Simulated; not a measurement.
CaI2 in the CdI2-type structure, relaxed with r2SCAN+rVV10: 4 runs in a PAW code, each a calculation of independent-particle optics. Space group P-3m1 (No. 164), trigonal; conventional cell a = 4.468 Å, c = 6.973 Å, 40.19 Å³ an atom. Around Ca lie 6 I at 3.13 Å; around I lie 3 Ca at 3.13 Å. (Simulation; spin polarisation is off.)

```yaml
crystal:
  lattice:
    - [4.46800, 0.00000, 0.00000]
    - [-2.23400, 3.86940, 0.00000]
    - [0.00000, 0.00000, 6.97318]
  atoms:
    - { symbol: Ca, position: [0.00000, 0.00000, 0.00000] }
    - { symbol: I, position: [0.33333, 0.66667, 0.25409] }
    - { symbol: I, position: [0.66667, 0.33333, 0.74591] }
```

On meshes this coarse, single peaks can be features of the mesh. No local fields, no excitons; the zone sum runs over the cells of the mesh, and ε∞ includes the bands left out of the spectrum. Up to four peaks are listed, those above 15 % of the tallest and inside the complete range; the four can differ from row to row.

```
functional  k mesh  broadening (eV)    scissors (eV)  range (eV)  direct gap on the mesh before scissors (eV)  ε∞ xx  ε∞ yy  ε∞ zz  complete up to (eV)  tallest peaks of mean ε₂ (eV)
       PBE   6×6×4              0.1             0.00        0–17                                         4.20   4.36   4.36   4.27                  4.9                           4.65
    r2SCAN   6×6×4              0.1             0.00        0–17                                         4.71   3.97   3.97   3.88                  5.4                           5.15
       LDA   6×6×4              0.1             0.00        0–17                                         3.88   4.55   4.55   4.43                  4.7                           4.45
       PBE   6×6×4              0.1  1.01 (to HSE06)        0–17                                         4.20   3.93   3.93   3.85                  5.9                           5.65
```

The fundamental gap is indirect (3.47 eV with PBE on 6×6×4); the table holds the direct one.

Spin-orbit coupling is left out, which matters wherever the heavy atoms make up the band edges.

Cost: 4 timed runs behind this (inputs of 3 atoms) took 24 to 54 s of wall time each, on 4 threads of Arm Neoverse V1. Launch command: `dft run input.yaml --threads 4 --pin off --max-ram 3686MiB --backend cpu --events-out ev --progress --plain --runs-dir out`. The hosts were shared, and the program was a development build.
